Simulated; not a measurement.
**SiTe2: what a guessed cell relaxes into**

Where does this trial cell of SiTe2 go when cell and atoms are let free?

Method: DFT PBE, scalar-relativistic, plane waves, PAW.

### 1 The starting structure

It takes space group I4/mmm (No. 139, tetragonal). The conventional cell has a = 4.039 Å, b = 4.039 Å, c = 9.784 Å, α = 90.00°, β = 90.00°, γ = 90.00°. Si (site symmetry 4/mmm) has 10 Te at 3.28 Å as nearest neighbours. Around Te (site symmetry 4mm) lie 5 Te at 3.22 to 3.31 Å and 5 Si at 3.28 Å.

Structure file:

```
Si Te
1.0
    -2.01969    2.01969    4.89205
     2.01969   -2.01969    4.89205
     2.01969    2.01969   -4.89205
Si Te
1 2
Direct
  0.00000 0.00000 0.00000
  0.66459 0.66459 0.00000
  0.33541 0.33541 0.00000
```

Recipe of the guess: species swapped into a database cell of HoAu2 (I4/mmm, No. 139), with Si on the Ho sites and Te on the Au sites. Its size is a rough estimate.

### 2 The guess as it stands, on a coarse mesh

Contents of input.yaml:

```yaml
crystal:
  lattice:
    - [-2.01968837, 2.01968837, 4.89205123]
    - [2.01968837, -2.01968837, 4.89205123]
    - [2.01968837, 2.01968837, -4.89205123]
  atoms:
    - { symbol: Si, position: [0.0, 0.0, 0.0] }
    - { symbol: Te, position: [0.66458678, 0.66458678, 0.0] }
    - { symbol: Te, position: [0.33541322, 0.33541322, 0.0] }
basis:
  ecutwfc: 420
kpoints:
  mp_grid: { grid: [6, 6, 6] }
hamiltonian:
  xc: pbe
scf:
  occupations: { method: gaussian, width: 0.1 }
  lower_state_search: "off"
output:
  forces: true
  stress: true
  eigenvalues: true
```

Launch:

```console
dft run input.yaml --threads 1 --pin off --max-ram 2048MiB --backend cpu --events-out ev --progress --plain --runs-dir out
```

The program printed (excerpt; [...] marks lines left out):

```text
[...]
SCF converged after 6 iterations
Free energy (F): -14594.020295 eV
[...]
E sigma→0 (E₀):  -14594.012199 eV
Entropy (-TS):   -0.016194 eV (-5.398 meV/atom)
Fermi energy:    9.625367 eV
[...]
--- Forces (eV/Å), atoms counted from 1 ---
  atom   1  Si    -0.00000000     0.00000000     0.00000000
  atom   2  Te     0.00000000    -0.00000000    -0.51256879
  atom   3  Te    -0.00000000    -0.00000000     0.51256879
[...]
--- Stress (GPa, compression-positive) ---
       -2.295060      -0.000000       0.000000
       -0.000000      -2.295060       0.000000
        0.000000       0.000000      -2.023625
  P = ⅓ Tr σ = -2.2046 GPa (-22.046 kbar)
--- Band table (eV; the first three rows and the last of 30) ---
  k-point 0: bands = ["-27.5980", "-27.5808", "-27.5797", "-27.5797", "-27.5685", "-27.5685", "-27.5525", "-27.5501", "-27.5355", "-27.5214", "-3.8469", "0.2623", "3.2717", "6.0395", "6.8959", "7.3033", "7.3033", "8.3091", "8.3091", "13.2060", "13.2060", "13.4806"]
[...]
```

It took 1.9 s on 1 thread of Intel Xeon 6975P-C (Granite Rapids), shared host; peak memory 0.41 GiB.

Read-out: pressure -2.2 GPa, largest force 0.51 eV/Å, gap on this mesh none (metal). A guess like this is first relaxed loosely on the coarse mesh.

### 3 Rough relaxation on the coarse mesh

input.yaml, as its differences from that of step 2:

```diff
@@ -22 +22,6 @@
   eigenvalues: true
+relax:
+  adjacent_minimum: "off"
+  f_tol: 0.04
+  max_steps: 70
+  cell: { stress_tol: 0.4 }
```

Launch:

```console
dft run input.yaml --threads 1 --pin off --max-ram 2048MiB --backend cpu --events-out ev --progress --plain --runs-dir out
```

The program printed:

```text
Warning: RAYON_NUM_THREADS=1 ignored (pool sized by the plan → 1); use --threads N
Engine: dft, x86_64-unknown-linux-gnu
Pseudopotentials: kind: paw
Pseudopotential: Si, paw, valence charge 4, recommended cutoff 420 eV (normal), Si.paw
Pseudopotential: Te, paw, valence charge 16, recommended cutoff 420 eV (normal), Te.paw
Functional definition: PBE
  parameter kappa = 0.804
  parameter beta = 0.06672455060314922
  exchange = pbe_x(kappa = kappa, mu = beta*pi^2/3)
  correlation = pbe_c(beta = beta)
Crystal: 3 atoms, lattice volume = 79.821 Å³
Basis set: ecut = 420 eV, 1573 PW (Γ), exchange–correlation on 80×80×80 points (8 copies of the dense FFT grid, shifted against one another)
Bands: 22, of which v1, the nominal top of the filled ones, is band 18 counted from 1 (17 counted from 0)
Symmetry: 16 space group operations
Space group: I4/mmm (ITA 139), of the structure as read, at distance tolerance 4.3e-5 Å
k-points: 30 of 216
Non-local potential: Si, projectors of the file, l = 0: 2, l = 1: 2, l = 2: 2
Non-local potential: Te, projectors of the file, l = 0: 2, l = 1: 2, l = 2: 2, l = 3: 2
PAW form: soft (Blöchl's): semilocal exchange-correlation on the pseudo side does not see the compensation charge
PAW one-centre angular grid: Si, 110 points (default); XC on 64 Gauss nodes
PAW one-centre angular grid: Te, 590 points (default); XC on 64 Gauss nodes
Initial density: superposition of atomic densities (neutral atoms: chi_scale 0, normalization atom), corrected by the library's trained network
Initial wavefunctions: pseudopotential atomic-orbital guess
Functional: x = pbe(κ = 0.804, μ = 0.2195149727645171), c = pbe(β = 0.06672455060314922)
SCF iter   1: F=—  HF=-14594.021523 eV  |F-HF|=—  |Δ(HF+E_count)|=         —  Δρ=1.21e-3  dr2=1.51e-3  ethr=1.77e-3  ⟨swp⟩=6.0  Hψ=3082  notcnv=0
preconditioner: auto → Kerker (q_TF=auto, 2.389 Å⁻¹)  [metal: Δε(μ)=0.020 eV  Ē_g=7.239 eV  σ=0.100 eV  W_gap=0.11  n_scr=14 (ndim 8)  ℏωp=16.6 eV  f_vac=0.000  D(μ)=3.21/eV (n_scr^D=32)]
SCF iter   2: F=—  HF=-14594.020110 eV  |F-HF|=—  |Δ(HF+E_count)|=   1.41e-3  Δρ=7.38e-4  dr2=4.86e-4  ethr=4.19e-6  ⟨swp⟩=2.7  Hψ=1510  notcnv=0
SCF iter   3: F=—  HF=-14594.020307 eV  |F-HF|=—  |Δ(HF+E_count)|=   1.97e-4  Δρ=2.58e-4  dr2=7.66e-5  ethr=1.35e-6  ⟨swp⟩=2.5  Hψ=1213  notcnv=0
SCF iter   4: F=—  HF=-14594.020295 eV  |F-HF|=—  |Δ(HF+E_count)|=   1.16e-5  Δρ=8.37e-5  dr2=7.61e-6  ethr=2.13e-7  ⟨swp⟩=2.8  Hψ=1146  notcnv=0
SCF iter   5: F=—  HF=-14594.020295 eV  |F-HF|=—  |Δ(HF+E_count)|=   4.42e-7  Δρ=2.30e-5  dr2=5.82e-7  ethr=2.11e-8  ⟨swp⟩=2.0  Hψ=1200  notcnv=0
SCF iter   6: F=-14594.020295 eV  HF=-14594.020295 eV  |F-HF|=2.82e-8  |Δ(HF+E_count)|=   4.71e-8  Δρ=7.42e-6  dr2=4.71e-8  ethr=2.78e-10  ⟨swp⟩=7.1  Hψ=2996  notcnv=0
SCF 1 converged in 6 iterations: F = -14594.020295 eV  dr2 = 4.71e-8
relax step   1: F+E_penalty+E_count = -14594.02029536 eV  Δ(F+E_penalty+E_count) = +0.000e0 eV  max|allowed force component| = 5.126e-1 eV/Å  Δτ_max = 0.0000 Å  P = -2.205 GPa  Ω = 79.821 Å³  (6 SCF iters, dr2 threshold 1.00e-7 eV, accepted)
Crystal: 3 atoms, lattice volume = 75.578 Å³
Basis set: ecut = 420 eV, 1493 PW (Γ), exchange–correlation on 80×80×80 points (8 copies of the dense FFT grid, shifted against one another)
Initial density: handed on by an earlier stage of this run
Initial wavefunctions: those handed on with the density
iter 1 solved again at ethr=6.83e-5 eV; its pass at ethr=3.10e-3 eV (dr2=2.46e-2 eV) is discarded
SCF iter   1: F=—  HF=-14594.189271 eV  |F-HF|=—  |Δ(HF+E_count)|=         —  Δρ=5.38e-3  dr2=2.47e-2  ethr=6.83e-5  ⟨swp⟩=1.6  Hψ=3776  notcnv=0
preconditioner: auto → Kerker (q_TF=auto, 2.411 Å⁻¹)  [metal: Δε(μ)=0.105 eV  Ē_g=7.541 eV  σ=0.100 eV  W_gap=0.47  n_scr=14 (ndim 8)  ℏωp=17.1 eV  f_vac=0.000  D(μ)=1.40/eV (n_scr^D=10)]
SCF iter   2: F=—  HF=-14594.185878 eV  |F-HF|=—  |Δ(HF+E_count)|=   3.39e-3  Δρ=3.31e-3  dr2=9.17e-3  ethr=6.83e-5  ⟨swp⟩=1.1  Hψ=662  notcnv=0
SCF iter   3: F=—  HF=-14594.184380 eV  |F-HF|=—  |Δ(HF+E_count)|=   1.50e-3  Δρ=4.04e-4  dr2=1.58e-4  ethr=2.55e-5  ⟨swp⟩=2.1  Hψ=799  notcnv=0
SCF iter   4: F=—  HF=-14594.184405 eV  |F-HF|=—  |Δ(HF+E_count)|=   2.52e-5  Δρ=1.01e-4  dr2=9.35e-6  ethr=4.39e-7  ⟨swp⟩=2.2  Hψ=953  notcnv=0
SCF iter   5: F=—  HF=-14594.184405 eV  |F-HF|=—  |Δ(HF+E_count)|=   1.19e-8  Δρ=2.32e-5  dr2=7.10e-7  ethr=2.60e-8  ⟨swp⟩=2.0  Hψ=1200  notcnv=0
SCF iter   6: F=-14594.184405 eV  HF=-14594.184405 eV  |F-HF|=5.02e-9  |Δ(HF+E_count)|=   2.95e-8  Δρ=6.18e-6  dr2=4.53e-8  ethr=8.33e-10  ⟨swp⟩=7.0  Hψ=3252  notcnv=0
SCF 2 converged in 6 iterations: F = -14594.184405 eV  dr2 = 4.53e-8
relax step   2: F+E_penalty+E_count = -14594.18440519 eV  Δ(F+E_penalty+E_count) = -1.641e-1 eV  max|allowed force component| = 6.796e-1 eV/Å  Δτ_max = 0.1010 Å  P = +0.805 GPa  Ω = 75.578 Å³  energy of the carried Pulay correction = +7.179e-4 eV  (6 SCF iters, dr2 threshold 3.00e-7 eV, accepted)
Crystal: 3 atoms, lattice volume = 73.059 Å³
Basis set: ecut = 420 eV, 1443 PW (Γ), exchange–correlation on 80×80×80 points (8 copies of the dense FFT grid, shifted against one another)
iter 1 solved again at ethr=6.45e-5 eV; its pass at ethr=3.10e-3 eV (dr2=2.32e-2 eV) is discarded
SCF iter   1: F=—  HF=-14593.940734 eV  |F-HF|=—  |Δ(HF+E_count)|=         —  Δρ=6.91e-3  dr2=2.34e-2  ethr=6.45e-5  ⟨swp⟩=2.0  Hψ=4150  notcnv=0
preconditioner: auto → Kerker (q_TF=auto, 2.425 Å⁻¹)  [metal: Δε(μ)=0.004 eV  Ē_g=8.089 eV  σ=0.100 eV  W_gap=0.03  n_scr=14 (ndim 8)  ℏωp=17.4 eV  f_vac=0.000  D(μ)=1.70/eV (n_scr^D=10)]
SCF iter   2: F=—  HF=-14593.939251 eV  |F-HF|=—  |Δ(HF+E_count)|=   1.48e-3  Δρ=4.01e-3  dr2=8.85e-3  ethr=6.45e-5  ⟨swp⟩=1.0  Hψ=661  notcnv=0
SCF iter   3: F=—  HF=-14593.938941 eV  |F-HF|=—  |Δ(HF+E_count)|=   3.10e-4  Δρ=5.85e-4  dr2=2.90e-4  ethr=2.46e-5  ⟨swp⟩=2.0  Hψ=785  notcnv=0
SCF iter   4: F=—  HF=-14593.938991 eV  |F-HF|=—  |Δ(HF+E_count)|=   4.99e-5  Δρ=1.78e-4  dr2=2.09e-5  ethr=8.05e-7  ⟨swp⟩=2.2  Hψ=908  notcnv=0
SCF iter   5: F=—  HF=-14593.938998 eV  |F-HF|=—  |Δ(HF+E_count)|=   7.21e-6  Δρ=4.17e-5  dr2=1.41e-6  ethr=5.80e-8  ⟨swp⟩=3.0  Hψ=1226  notcnv=0
SCF iter   6: F=-14593.938998 eV  HF=-14593.938998 eV  |F-HF|=1.30e-8  |Δ(HF+E_count)|=   3.22e-7  Δρ=8.69e-6  dr2=5.86e-8  ethr=8.33e-10  ⟨swp⟩=7.2  Hψ=3282  notcnv=0
SCF 3 converged in 6 iterations: F = -14593.938998 eV  dr2 = 5.86e-8
relax step   3: F+E_penalty+E_count = -14593.93899841 eV  Δ(F+E_penalty+E_count) = +2.454e-1 eV  max|allowed force component| = 2.538e0 eV/Å  Δτ_max = 0.1901 Å  P = +8.399 GPa  Ω = 73.059 Å³  energy of the carried Pulay correction = +1.163e-3 eV  (6 SCF iters, dr2 threshold 3.00e-7 eV, rejected (line search))
[... from here on, the SCF cycles and remarks between the steps are left out ...]
relax step   4: F+E_penalty+E_count = -14594.25317519 eV  Δ(F+E_penalty+E_count) = -6.877e-2 eV  max|allowed force component| = 4.428e-1 eV/Å  Δτ_max = 0.0579 Å  P = +0.497 GPa  Ω = 76.865 Å³  energy of the carried Pulay correction = +4.960e-4 eV  (7 SCF iters, accepted)
relax step   5: F+E_penalty+E_count = -14594.28389622 eV  Δ(F+E_penalty+E_count) = -3.072e-2 eV  max|allowed force component| = 3.279e-1 eV/Å  Δτ_max = 0.0957 Å  P = +0.951 GPa  Ω = 78.917 Å³  energy of the carried Pulay correction = +1.498e-4 eV  (5 SCF iters, dr2 threshold 3.00e-7 eV, accepted)
relax step   6: F+E_penalty+E_count = -14594.29801486 eV  Δ(F+E_penalty+E_count) = -1.412e-2 eV  max|allowed force component| = 3.325e-2 eV/Å  Δτ_max = 0.0096 Å  P = +0.549 GPa  Ω = 78.861 Å³  energy of the carried Pulay correction = +1.592e-4 eV  (5 SCF iters, dr2 threshold 3.00e-7 eV, accepted)
relax step   7: F+E_penalty+E_count = -14594.32138185 eV  Δ(F+E_penalty+E_count) = -2.337e-2 eV  max|allowed force component| = 2.896e-2 eV/Å  Δτ_max = 0.0264 Å  P = +0.539 GPa  Ω = 79.528 Å³  energy of the carried Pulay correction = +4.849e-5 eV  (5 SCF iters, dr2 threshold 3.00e-7 eV, accepted)
relax step   8: F+E_penalty+E_count = -14594.34558456 eV  Δ(F+E_penalty+E_count) = -2.420e-2 eV  max|allowed force component| = 4.523e-2 eV/Å  Δτ_max = 0.0445 Å  P = +0.631 GPa  Ω = 80.780 Å³  energy of the carried Pulay correction = -1.570e-4 eV  (6 SCF iters, dr2 threshold 3.00e-7 eV, accepted)
relax step   9: F+E_penalty+E_count = -14594.34654518 eV  Δ(F+E_penalty+E_count) = -9.606e-4 eV  max|allowed force component| = 6.803e-2 eV/Å  Δτ_max = 0.0087 Å  P = -0.475 GPa  Ω = 83.046 Å³  energy of the carried Pulay correction = -5.206e-4 eV  (5 SCF iters, dr2 threshold 3.00e-7 eV, accepted)
relax step  10: F+E_penalty+E_count = -14594.34800143 eV  Δ(F+E_penalty+E_count) = -1.456e-3 eV  max|allowed force component| = 2.417e-2 eV/Å  Δτ_max = 0.0055 Å  P = +0.027 GPa  Ω = 82.412 Å³  energy of the carried Pulay correction = -4.197e-4 eV  (5 SCF iters, dr2 threshold 3.00e-7 eV, accepted)
Basis set: ecut = 420 eV, 1631 PW (Γ), exchange–correlation on 90×90×90 points (8 copies of the dense FFT grid, shifted against one another)
Initial wavefunctions: pseudopotential atomic-orbital guess (no wavefunctions were taken with the density)
iter 1 solved again at ethr=3.35e-7 eV; its pass at ethr=3.10e-3 eV (dr2=1.21e-4 eV) is discarded
SCF iter   1: F=—  HF=-14594.348643 eV  |F-HF|=—  |Δ(HF+E_count)|=         —  Δρ=3.07e-4  dr2=2.28e-6  ethr=3.35e-7  ⟨swp⟩=3.0  Hψ=4895  notcnv=0
preconditioner: auto → Kerker (q_TF=auto, 2.377 Å⁻¹)  [metal: Δε(μ)=0.053 eV  Ē_g=7.483 eV  σ=0.100 eV  W_gap=0.29  n_scr=24 (ndim 8)  ℏωp=16.4 eV  f_vac=0.000  D(μ)=2.17/eV (n_scr^D=10)]
SCF iter   2: F=—  HF=-14594.349085 eV  |F-HF|=—  |Δ(HF+E_count)|=   4.42e-4  Δρ=1.56e-4  dr2=6.37e-7  ethr=6.34e-9  ⟨swp⟩=2.0  Hψ=891  notcnv=0
SCF iter   3: F=—  HF=-14594.349240 eV  |F-HF|=—  |Δ(HF+E_count)|=   1.55e-4  Δρ=3.49e-6  dr2=1.02e-8  ethr=1.77e-9  ⟨swp⟩=2.0  Hψ=908  notcnv=0
SCF iter   4: F=—  HF=-14594.349240 eV  |F-HF|=—  |Δ(HF+E_count)|=   1.96e-8  Δρ=1.32e-6  dr2=2.76e-9  ethr=5.33e-12  ⟨swp⟩=6.5  Hψ=3215  notcnv=0
SCF iter   5: F=-14594.349240 eV  HF=-14594.349240 eV  |F-HF|=1.04e-10  |Δ(HF+E_count)|=   2.99e-9  Δρ=3.72e-7  dr2=2.55e-10  ethr=5.33e-12  ⟨swp⟩=4.6  Hψ=2144  notcnv=0
SCF 11 converged in 5 iterations: F = -14594.349240 eV  dr2 = 2.55e-10
relax step  11: F+E_penalty+E_count = -14594.34924003 eV  Δ(F+E_penalty+E_count) = -1.239e-3 eV  max|allowed force component| = 2.462e-2 eV/Å  Δτ_max = 0.0000 Å  P = +0.045 GPa  Ω = 82.412 Å³  stress off target by 2.29e-1 GPa  SCF on the basis re-selected at this cell (its energy is not comparable with the rows above)  (5 SCF iters)
basis re-selected at this cell: Δ(F+E_penalty+E_count) = -1.239e-3 eV, ΔP = +0.018 GPa vs the last step (what re-selecting the basis moved, of the pressure what is left beyond the Pulay correction that the steps carried, after the strain that the cell walked since its last selection, with what the two solves' SCF thresholds leave and, on support functions, any second-order correction that the steps lacked; it is no measure of the basis error at this ecutwfc). The dense FFT grid was sized anew with the basis: this SCF ran on 45×45×45 points, the steps before it on 40×40×40, so part of this shift can come from that change (see relax.cell in the input reference). This SCF's stress stands 2.29e-1 GPa from its target on what of the cell is left free (relax.cell.stress_tol is 4.00e-1 GPa) and its largest allowed force component is 2.46e-2 eV/Å (relax.f_tol is 4.00e-2 eV/Å): within both
SCF converged after 5 iterations
Free energy (F): -14594.349240 eV
Harris-Foulkes:  -14594.349240 eV  (|F-HF|=1.04e-10)
Internal energy: -14594.338386 eV  (E = F + TS)
E sigma→0 (E₀):  -14594.343813 eV
Entropy (-TS):   -0.010854 eV (-3.618 meV/atom)
Fermi energy:    9.344078 eV
--- Per-component energies (eV) ---
  E_band       = -499.470093
  E_kinetic    = 396.566224
  E_local      = -2580.310657  (includes V_loc(G=0)·N_el)
  E_nonlocal   = -594.502826
  E_hartree    = 1646.169523
  E_xc         = -302.446853
  E_vxc        = -253.045577  (∫ρ·V_xc dr)
  E_paw        = -9835.719578  (= ΣΔE_a)
  E_vpaw       = -760.515832  (= ΣTr[D̂ρ^β])
  E_aug_tail   = -0.000336  (compensation charges beyond the density's cutoff)
  E_ewald      = -3324.093883
  E_smearing   = -0.010854  (= −TS)
  E_closure    = -0.000000  (closes the sum)
  Σ components = -14594.349240   (vs F -14594.349240, Δ=0.00e0)
--- Forces (eV/Å), atoms counted from 1 ---
  atom   1  Si     0.00000000    -0.00000000     0.00000000
  atom   2  Te    -0.00000000     0.00000000     0.02461836
  atom   3  Te     0.00000000     0.00000000    -0.02461836
  max |Σ_I F_I| component: 3.47e-18 eV/Å
--- Stress (GPa, compression-positive) ---
       -0.047143      -0.000000      -0.000000
       -0.000000      -0.047143       0.000000
       -0.000000       0.000000       0.228598
  P = ⅓ Tr σ = 0.0448 GPa (0.448 kbar)
--- Band table (eV; the first three rows and the last of 30) ---
  k-point 0: bands = ["-28.1192", "-28.0379", "-28.0379", "-28.0196", "-28.0129", "-28.0129", "-27.9155", "-27.9143", "-27.9110", "-27.9057", "-4.3777", "-1.0521", "2.5723", "5.3368", "6.8003", "6.8003", "8.4007", "8.4007", "8.5357", "12.2628", "13.5073", "13.5221"]
  k-point 1: bands = ["-28.1187", "-28.0397", "-28.0381", "-28.0187", "-28.0134", "-28.0117", "-27.9135", "-27.9120", "-27.9114", "-27.9067", "-3.9830", "-0.8930", "2.5376", "4.0681", "5.7850", "6.5171", "7.4164", "9.1610", "10.6882", "10.9993", "12.9752", "13.4380"]
  k-point 2: bands = ["-28.1178", "-28.0433", "-28.0385", "-28.0166", "-28.0143", "-28.0094", "-27.9123", "-27.9096", "-27.9086", "-27.9073", "-3.0456", "-0.6359", "1.9527", "4.5194", "4.8334", "6.0766", "6.1497", "6.1988", "10.6438", "11.5681", "11.6597", "13.3887"]
  k-point 29: bands = ["-28.1210", "-28.0428", "-28.0428", "-28.0177", "-28.0080", "-28.0080", "-27.9172", "-27.9125", "-27.9086", "-27.9081", "-3.8513", "-2.4113", "3.4650", "6.2867", "6.2867", "7.4560", "8.3422", "9.7406", "9.7406", "10.6022", "11.8121", "12.6176"]
--- Relaxed structure (10 steps of the walk, 9 accepted, 1 SCFs on fresh bases) ---
  F+E_penalty+E_count = -14594.34924003 eV   max|allowed force component| = 2.462e-2 eV/Å   (the final SCF, on the basis selected at the relaxed cell)
  cell:  # Å, volume = 82.4116 Å³
    - [-1.9411333893768972, 1.9411333893768972, 5.467864408755717]
    - [1.9411333893768972, -1.9411333893768972, 5.467864408755717]
    - [1.9411333893768972, 1.9411333893768972, -5.467864408755717]
  atoms:
    - { symbol: Si, position: [-2.068502515770134e-18, -2.068502515770134e-18, 8.845116774572792e-35] }
    - { symbol: Te, position: [0.6308536536516628, 0.6308536536516628, 1.1041326116552146e-34] }
    - { symbol: Te, position: [0.3691463463483375, 0.3691463463483375, 4.640952166735181e-35] }
```

Run time: 25 s. Hardware: 1 thread of Intel Xeon 6975P-C (Granite Rapids), shared host; peak memory 0.46 GiB.

The steps of the relaxation:

```
step  energy from step 1 (eV/cell)  largest force component (eV/Å)  pressure (GPa)  volume (Å³)
   1                        0.0000                          0.5126           -2.20        79.82
   2                       -0.1641                          0.6796            0.81        75.58
   3                        0.0813                          2.5375            8.40        73.06
   4                       -0.2329                          0.4428            0.50        76.87
   5                       -0.2636                          0.3279            0.95        78.92
   6                       -0.2777                          0.0333            0.55        78.86
   7                       -0.3011                          0.0290            0.54        79.53
   8                       -0.3253                          0.0452            0.63        80.78
   9                       -0.3263                          0.0680           -0.47        83.05
  10                       -0.3277                          0.0242            0.03        82.41
  11                       -0.3289                          0.0246            0.04        82.41
```

Step 1 is the start. Step 11 repeats the geometry before it on a plane-wave basis chosen anew for that cell, so its energy need not be comparable with the rows above. Step 3 was tried and not accepted.

Lengths and angles in the start's conventional setting:

|  | before | after | change |
| --- | --- | --- | --- |
| a (Å) | 4.039 | 3.882 | -3.9 % |
| b (Å) | 4.039 | 3.882 | -3.9 % |
| c (Å) | 9.784 | 10.936 | +11.8 % |
| volume (Å³/atom) | 26.61 | 27.47 | +3.2 % |
| shortest distance (Å) | 3.221 | 2.862 | -11.1 % |
| space group (0.01 Å) | I4/mmm | I4/mmm | same |

Forces and stress were held to the start's 16 operations: a distortion of lower symmetry was not tested.

(Part 1 of 3 ends here.)
